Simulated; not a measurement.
## What DFT gives for GeP₃

```
CELL_PARAMETERS angstrom
3.52875 2.03732 3.35172
-3.52875 2.03732 3.35172
0.00000 -4.07465 3.35172
ATOMIC_POSITIONS crystal
P 0.79670 0.25500 0.79670
P 0.79670 0.79670 0.25500
P 0.25500 0.79670 0.79670
P 0.20330 0.74500 0.20330
P 0.74500 0.20330 0.20330
P 0.20330 0.20330 0.74500
Ge 0.25760 0.25760 0.25760
Ge 0.74240 0.74240 0.74240
```

The numbers come from plane-wave PAW DFT: r2SCAN, no spin polarisation, 500 eV, 7×7×7 Γ-centred k points, fermi-dirac occupations (width 0.1 eV). Nothing was relaxed.

- Stress: The pressure is 4.5 GPa (compression positive), so with the atoms held at these fractions the cell would first expand; the forces are large, so a full relaxation may end otherwise. The principal stresses 2.3, 5.7, 5.7 GPa differ, so its shape would change too.
- Forces: The largest is on P1 (and as large on other atoms): 1.53 eV/Å, components (-1.15, 0.67, -0.74). It makes 128° with the line to a nearest neighbour, P5 at 2.13 Å.
- Formation energy: 0.07 eV an atom against the elements' usual phases (free molecules for gases, crystals otherwise, with no correction for O₂ or N₂), so at this geometry it isn't bound against them. Relaxing would lower it.
- Charges: Bader charges in e: Ge +0.59, P -0.20. In the mean Ge gives up most and P takes most.
- At the Fermi level: It is a metal, with about 1.7 states/eV a cell as the mean within 0.25 eV of the Fermi level, mostly P p (51 %), Ge p (21 %) and Ge s (15 %).

Origin: a known structure type with other elements, at an estimated volume, so it need not be a known compound. Caveats: atoms or cell far from equilibrium.

Time and hardware: the run behind this (8 atoms in its input) needed 99 s of wall time on one thread (processor not recorded). The program was a development build.
